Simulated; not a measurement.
BP (h-MgO type) (no longer in that coordination) at its r2SCAN geometry, run in a plane-wave code at 3 levels of theory. The calculation is spin-unpolarised, and the structure need not be a phase that has been made.

The LDA input:
```yaml
crystal:
  lattice:
    - [3.203935536, 0.0, 0.0]
    - [-1.601967768, 2.7746895663, 0.0]
    - [0.0, 0.0, 8.4666271308]
  atoms:
    - { symbol: B, position: [0.3333333333, 0.6666666667, 0.25] }
    - { symbol: B, position: [0.6666666667, 0.3333333333, 0.75] }
    - { symbol: P, position: [0.6666666667, 0.3333333333, 0.25] }
    - { symbol: P, position: [0.3333333333, 0.6666666667, 0.75] }
kpoints:
  mp_grid: { grid: [12, 12, 4] }
  band_path:
    path:
      - [0.0, 0.0, 0.0]
      - [0.5, 0.0, 0.0]
      - [0.3333333333, 0.3333333333, 0.0]
      - [0.0, 0.0, 0.5]
      - [0.5, 0.0, 0.5]
      - [0.3333333333, 0.3333333333, 0.5]
      - [0.3666666667, 0.2666666667, 0.0]
    npoints: 1
hamiltonian:
  xc: lda
scf:
  occupations: { method: fixed }
  n_extra_bands: 5
output:
  forces: true
  stress: true
  eigenvalues: true
  write_density: true
  write_potential: true
  elf: true
  volumetric_format: npy
```

Main results, then, where recorded, the levels near the gap in eV from the Fermi energy (columns number the bands from 0), one row a point of the path (Γ, M, K, A, L, H, M–K (0.80)):
```
Crystal: 4 atoms, lattice volume = 75.268 Å³
Symmetry: 24 space group operations
Space group: P63/mmc (ITA 194)
```
```
Basis set: ecut = 420 eV, 1481 PW (Γ)
k-points: 57 of 576
SCF 1 converged in 6 iterations: F = -1751.251186 eV  dr2 = 3.35e-8
Free energy (F): -1751.251186 eV
Fermi energy:    3.426738 eV
--- Stress (GPa, compression-positive) ---
       -3.382305       0.000000       0.000000
        0.000000      -3.382305       0.000000
        0.000000       0.000000      -0.604914
  P = ⅓ Tr σ = -2.4565 GPa (-24.565 kbar)
```
```tsv
band_5	band_6	band_7	band_8	band_9	band_10
-1.666	-1.637	-1.637	3.080	4.606	4.606
-3.624	-1.531	-0.585	0.866	2.022	2.744
-6.277	-0.184	-0.184	1.072	1.072	5.232
-1.652	-1.652	-1.652	4.641	4.641	4.641
-3.646	-1.089	-1.089	1.359	1.359	2.832
-6.323	0.000	0.000	0.806	0.806	5.998
-6.025	-0.636	0.026	0.828	1.487	5.444
```

LDA gives an indirect gap of 0.78 eV, from M–K (0.80 of the way from M) to H; the least direct gap is 0.80 eV at M–K (0.80 of the way from M). The lowest empty level at M–K (0.80 of the way from M) lies only 23 meV higher, so the place of the conduction bottom isn't settled.

Question: In the first input these blocks are replaced (the band path and keys that only write files left aside):
```yaml
kpoints:
  mp_grid: { grid: [6, 6, 2] }
hamiltonian:
  xc: pbe0
```
What comes out?

Answer:
```
Basis set: ecut = 420 eV, 1481 PW (Γ)
k-points: 14 of 72
SCF 1 stopped early in 3 iterations: F = -1823.329685 eV  dr2 = 5.93e-5
SCF 2 stopped early in 7 iterations: F = -1824.910314 eV  dr2 = 3.59e-6
hybrid outer 1: dexx = +1.288e-2 eV, tail = 1.26e-5 eV
SCF 3 converged in 4 iterations: F = -1824.910334 eV  dr2 = 1.64e-9
hybrid outer 2: dexx = +2.311e-7 eV, tail = 4.69e-9 eV, Δε = 8.14e-4 eV
Free energy (F): -1824.910334 eV
Fermi energy:    3.051002 eV
--- Stress (GPa, compression-positive) ---
       -0.554841       0.000000       0.000000
        0.000000      -0.554841       0.000000
        0.000000       0.000000       0.439233
  P = ⅓ Tr σ = -0.2235 GPa (-2.235 kbar)
```
```tsv
band_5	band_6	band_7	band_8	band_9	band_10
-2.148	-2.116	-2.116	4.534	6.194	6.194
-4.306	-1.745	-0.738	2.057	3.281	4.182
-7.168	-0.141	-0.141	2.152	2.152	6.748
-2.132	-2.132	-2.132	6.233	6.233	6.233
-4.330	-1.269	-1.269	2.572	2.572	4.275
-7.215	0.000	0.000	1.919	1.919	7.550
-6.906	-0.657	0.066	1.898	2.629	6.974
```
With PBE0 the gap is 1.83 eV and direct, at M–K (0.80 of the way from M). The lowest empty level at H lies only 21 meV higher, so the place of the conduction bottom isn't settled. With the atoms held, the mean pressure is -0.2 GPa (compression positive). (The program warns that its thresholds are loose for a hybrid's stress.)

Question: Another run on the same cell gave
```
Basis set: ecut = 420 eV, 1481 PW (Γ)
k-points: 14 of 72
SCF 1 stopped early in 4 iterations: F = -1782.393349 eV  dr2 = 4.51e-5
SCF 2 stopped early in 7 iterations: F = -1789.411761 eV  dr2 = 1.98e-4
hybrid outer 1: dexx = +8.033e-1 eV, tail = 1.52e-3 eV
SCF 3 converged in 6 iterations: F = -1789.412009 eV  dr2 = 5.45e-9
hybrid outer 2: dexx = +1.509e-4 eV, tail = 3.47e-6 eV, Δε = 1.75e-2 eV
SCF 4 converged in 3 iterations: F = -1789.412029 eV  dr2 = 5.94e-9
hybrid outer 3: dexx = +5.694e-7 eV, tail = 3.28e-8 eV, Δε = 6.05e-4 eV, ΔF = 1.48e-16 eV/Å
Free energy (F): -1789.412029 eV
Fermi energy:    2.068529 eV
--- Stress (GPa, compression-positive) ---
        4.558681       0.000000       0.000000
        0.000000       4.558681       0.000000
        0.000000       0.000000       1.739578
  P = ⅓ Tr σ = 3.6190 GPa (36.190 kbar)
```
```tsv
band_5	band_6	band_7	band_8	band_9	band_10
-3.388	-3.346	-3.346	8.430	11.734	11.734
-5.939	-2.054	-0.824	6.287	7.828	9.249
-9.213	-0.091	-0.091	6.641	6.641	11.124
-3.367	-3.367	-3.367	10.770	10.770	11.792
-5.969	-1.453	-1.453	6.853	6.853	9.374
-9.269	0.000	0.000	6.388	6.388	12.076
-8.918	-0.626	0.080	6.383	7.110	11.413
```
Which level of theory gave it?

Answer: It is Hartree-Fock, judged by the exchange loop and the size of the gap (a near hybrid could fit too), on 6×6×2; the blocks that differ from the first input, but for the band path:
```yaml
kpoints:
  mp_grid: { grid: [6, 6, 2] }
hamiltonian:
  xc: hf
```
Hartree-Fock gives an indirect gap of 6.21 eV, from M–K (0.80 of the way from M) to M; the least direct gap is 6.30 eV at M–K (0.80 of the way from M). With the atoms held, the mean pressure is +3.6 GPa (compression positive). (The program warns that its thresholds are loose for a hybrid's stress.)

The hybrids run on coarser meshes, which limits their stresses and small splittings of levels.

Totals of different functionals can't be compared.

Time and hardware: 6 timed runs behind this (inputs of 4 atoms) took 6.6 s to 3.6 min of wall time each (median 71 s), on 2 threads (processor not recorded). Of these: LDA single point, 6.6 s; PBE band structure, 8.4 s; r2SCAN relaxation, 60 s; PBE0 single point, 1.8 min; PBE relaxation, 3.6 min. Launch command: `dft run input.yaml --threads 2 --pin off --max-ram 2211MiB --backend cpu --events-out ev --progress --plain --runs-dir out`. This isn't a like-for-like benchmark. The program was a development build.
